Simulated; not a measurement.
The calculation used DFT PBE, scalar-relativistic, plane waves, PAW. All cells share a 420 eV cutoff and Γ-centred k meshes spaced at most about 0.3 Å⁻¹ (about 0.25 or finer for metals, 2π included). No spin polarisation.

Temperature and zero-point effects are left out.

Compare these two cells of WSe3, each relaxed at this level.

A.

```
CELL_PARAMETERS angstrom
3.02565 0.00000 0.00000
0.00000 3.02565 0.00000
0.00000 0.00000 10.62434
ATOMIC_POSITIONS crystal
W 0.50000 0.50000 0.50000
Se 0.00000 0.00000 0.35154
Se 0.00000 0.00000 0.64846
Se 0.00000 0.00000 0.00000
```

B.

```
CELL_PARAMETERS angstrom
3.32388 0.00000 0.00000
0.00000 7.85740 0.00000
0.00000 0.00000 7.87485
ATOMIC_POSITIONS crystal
W 0.50000 0.50000 0.52918
W 0.00000 0.00000 0.47082
Se 0.00000 0.50000 0.77573
Se 0.50000 0.00000 0.22427
Se 0.00000 0.68273 0.34182
Se 0.50000 0.81727 0.65818
Se 0.00000 0.31727 0.34182
Se 0.50000 0.18274 0.65818
```

Task: Which is lower in energy, and by how much?

Result: B is lower, by 294 meV/atom. A has space group P4/mmm (No. 123), 24.3 Å³/atom and no gap on its mesh; B has space group Pmmn (No. 59), 25.7 Å³/atom and no gap. In A, around W lie 8 Se at 2.66 Å and 4 W at 3.03 Å; Se on a site of symmetry 4mm has 4 W at 2.66 Å and 5 Se at 3.03–3.15 Å; around Se on a site of symmetry 4/mmm lie 4 Se at 3.03 Å. In B, around W lie 8 Se at 2.56–2.69 Å and 2 W at 3.32 Å; Se on a site of symmetry mm2 has 2 W at 2.56 Å and 6 Se at 3.14–3.32 Å; Se on a site of symmetry m is surrounded by 3 W at 2.65–2.69 Å, 1 Se at 2.87 Å and 6 Se at 3.14–3.32 Å. Both come from invented guesses.

Weakly bound directions are ill-defined at this level, which has no dispersion term (P4/mmm, Pmmn), and this can change margins and order among such cells. Spin–orbit coupling, which can matter for W, is left out. Cells relaxed within their symmetry can be saddle points.
